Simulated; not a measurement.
The calculation used DFT PBE, scalar-relativistic, plane waves, PAW. All cells share a 420 eV cutoff and Γ-centred k meshes spaced at most about 0.3 Å⁻¹ (about 0.25 or finer for metals, 2π included). No spin polarisation.

Temperature and zero-point effects are left out.

Two forms of Hf4N were relaxed alike.

A.

```xyz
5
Lattice="3.2150 0.0000 0.0000 -1.6075 2.7843 0.0000 0.0000 0.0000 10.2897" Properties=species:S:1:pos:R:3 pbc="T T T"
Hf    1.6075    0.9281    8.9910
Hf    0.0000    1.8562    1.2988
Hf    1.6075    0.9281    3.8794
Hf    0.0000    1.8562    6.4103
N     0.0000    0.0000    0.0000
```

B.

```xyz
10
Lattice="3.2081 -5.6402 0.0000 3.2081 5.6402 0.0000 0.0000 0.0000 5.1590" Properties=species:S:1:pos:R:3 pbc="T T T"
Hf    3.2081   -3.7660    3.9257
Hf    3.2081    3.7660    1.2334
Hf    3.2081    1.8742    3.8129
Hf    3.2081   -1.8742    1.3462
Hf    4.8121    0.8626    1.2898
Hf    1.6040    0.8626    1.2898
Hf    4.8121   -0.8626    3.8693
Hf    1.6040   -0.8626    3.8693
N     0.0000    0.0000    0.0000
N     3.2081    0.0000    2.5795
```

Question: Which would you expect to be lower, and how large is the difference?

Answer: B is lower, by 53 meV/atom. A has space group P-3m1 (No. 164), 18.4 Å³/atom and no gap on its mesh; B has space group Cmce (No. 64), 18.7 Å³/atom and no gap. In A, around Hf on its first site lie 3 N at 2.27 Å and 12 Hf at 3.18–3.22 Å; Hf on its second site has 12 Hf at 3.14–3.22 Å; around N lie 6 Hf at 2.27 Å. In B, Hf on a site of symmetry m is surrounded by 1 N at 2.24 Å and 12 Hf at 3.16–3.32 Å; Hf on a site of symmetry 2 is surrounded by 2 N at 2.23 Å and 12 Hf at 3.10–3.32 Å; around N lie 6 Hf at 2.23–2.24 Å. Both come from invented guesses.

These runs have no spin–orbit coupling, which can matter for Hf. Cells relaxed within their symmetry can be saddle points.
